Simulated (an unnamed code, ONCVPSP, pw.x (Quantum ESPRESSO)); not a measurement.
## nitrogen: does the ONCV potential hold in the solid?

- Element: nitrogen
- Generator: ONCVPSP 4.0.1.1 (patched build)
- Type: optimised norm-conserving Vanderbilt (ONCV)
- Functional: PBE
- Relativity: scalar-relativistic
- Frozen core: [He]
- Valence charge: 5
- Reference configuration: 2s2 2p1.5 (charge +1.5)
- Partial waves: 2s: rc 0.90 bohr, ncon 4, nbas 7, qcut 8.1 1/bohr, local; 2p: rc 1.20 bohr, ncon 4, nbas 8, qcut 13.4 1/bohr, 2 projectors, debl 3.9 Ha; d scattering state at 0.12 Ha: rc 1.25 bohr, ncon 3, nbas 7, qcut 6.7 1/bohr, 2 projectors, debl 2.9 Ha
- Local potential: the s channel
- Core correction: Teter function fitted to the true core (icmod 2), fcfact 0.15

Atomic tests: cutoffs needed: 47 Ha and 71 Ha (the cutoffs (Ha) at which the residual kinetic energy of the hardest occupied pseudo-wave falls to 1 and 0.1 mHa per electron); ghost test: no bound ghost flagged; no localised positive-energy state flagged; largest excitation error: +32 meV (all-electron minus pseudo) for 2s1 2p4, out of 4 test configurations.

Crystal test: bcc N in pw.x 7.5, no spin, 18³ k-points, Fermi–Dirac smearing 0.01 Ry, cutoffs 165/660 Ry. The reference is all-electron LAPW (unnamed code) with the same functional, mesh and smearing; V0 and B0 come from Birch–Murnaghan fits to the pressures at five volumes. Errors are pseudo minus all-electron; Δ is the rms difference of the E(V) curves that follow from these fits, minima aligned, over ±6 % about the mean V0. Mesh and smearing are coarse, so the numbers serve the comparison and aren't converged zero-temperature values; the lattice is a test structure that the element need not adopt. Spin polarisation is left out.

All-electron: a0 = 2.438 Å (V0 = 7.24 Å³/atom), B0 = 184.8 GPa.

Problem. How far does the potential miss the all-electron equation of state?

Solution. mean pressure error (GPa): -0.41; a0 (Å): 2.436; a0 error (%): -0.07; B0 error (%): +0.2; Δ (meV/atom): 0.7.

```csv
V (Å³/atom),P all-electron (GPa),P pseudo (GPa)
6.885,10.40,9.92
7.066,4.82,4.38
7.247,-0.09,-0.50
7.428,-4.43,-4.81
7.609,-8.24,-8.60
```

Problem. At the middle volume, how do free energy and pressure move when the wave cutoff is lowered (ecutrho kept at four times it)?

Solution.

| cutoff (Ry) | shift of F (meV/atom) | shift of P (GPa) |
| --- | --- | --- |
| 74 | +265.3 | -21.99 |
| 99 | +35.8 | -4.17 |
| 132 | +1.8 | -0.39 |

The run at the middle volume (195 k-points, 9 iterations) took about 80 s on one core of a shared host (Neoverse-N1, 64 threads, 124 GiB, load 59).
